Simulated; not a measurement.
# HfCl4F: competing structures

These are results of DFT PBE, scalar-relativistic, plane waves, PAW, not measurements. All cells share a 420 eV cutoff and Γ-centred k meshes spaced at most about 0.3 Å⁻¹ (about 0.25 or finer for metals, 2π included). No spin polarisation.

Formation energies are uncorrected and refer to the elements' standard structures at the same level (Cl₂, F₂ as molecules).

Temperature and zero-point effects are left out. Larger cells and other orderings weren't all tried, so the list isn't exhaustive. Weakly bound directions are ill-defined at this level, which has no dispersion term (P4/mmm at 22.4 Å³/atom, P-6m2), and this can change margins and order among such cells. Spin–orbit coupling, which can matter for Hf, is left out. In P4/mmm at 22.4 Å³/atom, P4/mmm at 22.7 Å³/atom, P-6m2, F-43m at 19.2 Å³/atom, F-43m at 31.2 Å³/atom an odd number of electrons in the primitive cell allows no gap without spin; a larger cell or a magnetic state could open one. A magnetic state wasn't ruled out in cells without spin, among them P4/mmm at 22.4 Å³/atom, P4/mmm at 22.7 Å³/atom, P-6m2, F-43m at 19.2 Å³/atom, F-43m at 31.2 Å³/atom.

Invented guesses were relaxed alike, and ends that match in structure were merged. ΔE counts from the first row. Coordination counts Cl or F atoms around Hf (for each partner element, those within 1.25 times its shortest distance or 1.15 times the sum of covalent radii, where it is the nearest in units of that sum or under 1.3; the shortest distance is added where it is long for a bond). The ends were matched against large subsets of the Crystallography Open Database and the Materials Project, so a missing match doesn't prove that a structure is unreported.

| # | reached from | type and space group | atoms | Å³/atom | coordination | ΔE (meV/atom) | gap on mesh (eV) | in databases |
| --- | --- | --- | --- | --- | --- | --- | --- | --- |
| 1 | Mg4SiGe type (P4/mmm) | P4/mmm (No. 123) | 6 | 22.4 | Hf 8 | 0 | 0.00 | no match |
| 2 | LaPrC4 type (P4/mmm) | P4/mmm (No. 123) | 6 | 22.7 | Hf 2 | 541 | 0.00 | no match |
| 3 | NbMoSe4 type (P-6m2) | P-6m2 (No. 187) | 6 | 20.9 | Hf 6 | 702 | 0.00 | no match |
| 4 | ErCdCu4 type (F-43m) | F-43m (No. 216) | 6 | 19.2 | Hf 12 | 1204 | 0.00 | no match |
| 5 | LiBH4 type (F-43m) | F-43m (No. 216) | 6 | 31.2 | Hf 12 from 3.7 Å | 1990 | 0.00 | no match |

The lowest: Space group P4/mmm (No. 123), tetragonal, a = 4.318 Å, c = 7.192 Å. Hf has 8 Cl at 2.63 Å; Cl is surrounded by 2 Hf at 2.63 Å, 2 F at 3.00 Å and 5 Cl at 3.02–3.05 Å; F has 8 Cl at 3.00 Å (long contacts). Its energy over the elements is −1.14 eV/atom. Whether it is stable depends on the other phases of the system, which aren't compared here. An observed structure of this formula, if there is one, may be missing.

```cif
data_structure
_symmetry_space_group_name_H-M 'P4/mmm'
_symmetry_Int_Tables_number 123
_cell_length_a 4.3183
_cell_length_b 4.3183
_cell_length_c 7.1919
_cell_angle_alpha 90.000
_cell_angle_beta 90.000
_cell_angle_gamma 90.000
_cell_volume 134.11
loop_
_atom_site_label
_atom_site_type_symbol
_atom_site_symmetry_multiplicity
_atom_site_Wyckoff_symbol
_atom_site_fract_x
_atom_site_fract_y
_atom_site_fract_z
_atom_site_occupancy
Hf1 Hf 1 a 0.00000 0.00000 0.00000 1
Cl1 Cl 4 i 0.50000 0.00000 0.79039 1
F1 F 1 d 0.50000 0.50000 0.50000 1
```

The second: Space group P4/mmm (No. 123), tetragonal, a = 4.245 Å, c = 7.551 Å. Hf is surrounded by 2 Cl at 2.29 Å; Cl on its first site has 1 F at 2.41 Å and 1 Cl at 2.72 Å; Cl on its second site has 1 Hf at 2.29 Å; F is surrounded by 2 Cl at 2.41 Å (long contacts). Counting Cl or F atoms around Hf, the first has Hf 8 and the second has Hf 2. Cells relaxed within their symmetry can be saddle points.

```
Hf Cl F
1.0
     4.24498    0.00000    0.00000
     0.00000    4.24498    0.00000
     0.00000    0.00000    7.55068
Hf Cl F
1 4 1
Cartesian
  2.1225 2.1225 3.7753
  0.0000 0.0000 5.1362
  2.1225 2.1225 1.4845
  2.1225 2.1225 6.0662
  0.0000 0.0000 2.4145
  0.0000 0.0000 0.0000
```

Some types were kept out of the candidates beforehand, so the set may lack a known form.
